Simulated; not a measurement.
Recipe of this trial structure of TeSe3: random cell by space group and Wyckoff sites (Pbam, No. 55). Lengths were set from tabulated atomic sizes, so they are only a guess.

Space group Pbam (No. 55). a = 6.474 Å, b = 6.943 Å, c = 5.513 Å, α = 90.00°, β = 90.00°, γ = 90.00°
| atom | site | symmetry | x | y | z |
| --- | --- | --- | --- | --- | --- |
| Te | 2b | ..2/m | 0.0000 | 0.0000 | 0.5000 |
| Se | 2d | ..2/m | 0.0000 | 0.5000 | 0.5000 |
| Se | 4g | ..m | 0.8056 | 0.2030 | 0.0000 |

These are results of DFT PBE, scalar-relativistic, plane waves, PAW, not measurements. Cutoff 420 eV, Gaussian smearing, Γ-centred meshes. Cell and atoms relax first on a coarse mesh, the cell is then made exact in the group found at 0.06 to 0.08 Å, and last on a converged mesh; the steps can't lower the symmetry of their start. No spin polarisation.

A guess keeps its type if space group and coordination stay and the shape of the cell changes little (axis ratios within about 15 %, angles within 6°); the volume may change.

Problem. Does this structure survive the relaxation?

Solution. It doesn't keep its type. The symmetry goes from Pbam (No. 55) to Cmmm (No. 65), and the primitive cell from 8 to 4 atoms. The volume per atom shrinks by 19.0 %, from 31.0 to 25.1 Å³. The shortest distance goes from 3.24 Å (Te–Se) to 2.92 Å (Se–Se). Counting neighbours within 15 % of an atom's shortest distance, the start has Se 11/12, Te 8 and the end Se 6, Te 6. In detail, at the end around Te lie 6 Se at 2.92–2.94 Å; around Se on a site of symmetry mmm lie 4 Se at 2.92 Å and 2 Te at 2.92 Å; around Se on a site of symmetry m2m lie 4 Se at 2.92 Å and 2 Te at 2.94 Å.

```cif
data_structure
_symmetry_space_group_name_H-M 'Cmmm'
_symmetry_Int_Tables_number 65
_cell_length_a 5.8479
_cell_length_b 8.2865
_cell_length_c 4.1420
_cell_angle_alpha 90.000
_cell_angle_beta 90.000
_cell_angle_gamma 90.000
_cell_volume 200.71
loop_
_atom_site_label
_atom_site_type_symbol
_atom_site_symmetry_multiplicity
_atom_site_Wyckoff_symbol
_atom_site_fract_x
_atom_site_fract_y
_atom_site_fract_z
_atom_site_occupancy
Te1 Te 2 d 0.00000 0.00000 0.50000 1
Se1 Se 2 c 0.50000 0.00000 0.50000 1
Se2 Se 4 i 0.50000 0.75153 0.00000 1
```

The last run used an 8×8×8 mesh for its 4-atom cell and Gaussian smearing of 0.10 eV. These runs have no spin–orbit coupling, which can matter for Te. A later test with randomly moved atoms ended 12 meV/atom lower on a coarse mesh, in C2/m at a loose tolerance, which is no clear verdict on its stability.

In counts of neighbours, a slash parts the counts of unlike sites.

Time and hardware: of two of the runs behind this (PBE cell relaxation; inputs of 4 to 8 atoms), the shorter took 2.2 min of wall time and the longer 3.7 min, on one thread of Arm Neoverse V1. Launch command: `dft run input.yaml --threads 1 --pin off --max-ram 2560MiB --backend cpu --events-out ev --progress --plain --runs-dir out`. The hosts were shared, so the times are rough. The program was a development build.
